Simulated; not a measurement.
All numbers below come from an electronic-structure code, DFT PBE, scalar-relativistic, plane waves, PAW. All cells share a 420 eV cutoff and Γ-centred k meshes spaced at most about 0.3 Å⁻¹ (about 0.25 or finer for metals, 2π included). No spin polarisation in the final relaxations.

These are static total energies at zero pressure.

Two relaxed structures of Al3Ni:

A.

```yaml
crystal:
  lattice:
    - [-1.91878, 1.91878, 3.86964]
    - [1.91878, -1.91878, 3.86964]
    - [1.91878, 1.91878, -3.86964]
  atoms:
    - { symbol: Al, position: [0.25000, 0.75000, 0.50000] }
    - { symbol: Al, position: [0.00000, 0.00000, 0.00000] }
    - { symbol: Al, position: [0.75000, 0.25000, 0.50000] }
    - { symbol: Ni, position: [0.50000, 0.50000, 0.00000] }
```

B.

```yaml
crystal:
  lattice:
    - [4.23703, 2.44625, 0.92873]
    - [-4.23703, 2.44625, 0.92873]
    - [0.00000, -4.89250, 0.92873]
  atoms:
    - { symbol: Al, position: [0.50000, 0.00000, 0.50000] }
    - { symbol: Al, position: [0.50000, 0.50000, 0.00000] }
    - { symbol: Al, position: [0.00000, 0.50000, 0.50000] }
    - { symbol: Ni, position: [0.00000, 0.00000, 0.00000] }
```

Question: Which is lower in energy, and by how much?

Answer: A is lower, by 144 meV/atom. A has the TiAl3 (D0_22) type, space group I4/mmm (No. 139), 14.2 Å³/atom and no gap on its mesh; B has Al and Ni ordered on bcc sites, space group R-3m (No. 166), 14.4 Å³/atom and no gap. Counting all near atoms (those within 1.25 times the shortest distance at each site; a plus sign parts nearer from farther groups), A has Al 12, Ni 12 and B has Al 8+6, Ni 8+6. Both come from invented guesses.

Trial moments died out on the coarse mesh in I4/mmm and R-3m; another magnetic start might hold. Cells relaxed within their symmetry can be saddle points.

Wall-clock times with 4 atoms in the input, where recorded: PBE single point (2 runs), 16 to 23 s each; PBE cell relaxation (2 runs), 3.2 to 10 min each. They ran on one thread of Intel Xeon at 2.5 GHz (Skylake/Cascade Lake). Launch command: `dft run input.yaml --threads 1 --pin off --max-ram 2560MiB --backend cpu --events-out ev --progress --plain --runs-dir out`. The times give a sense of scale, and aren't a controlled comparison. The hosts were shared, so the times are rough. The program was a development build.
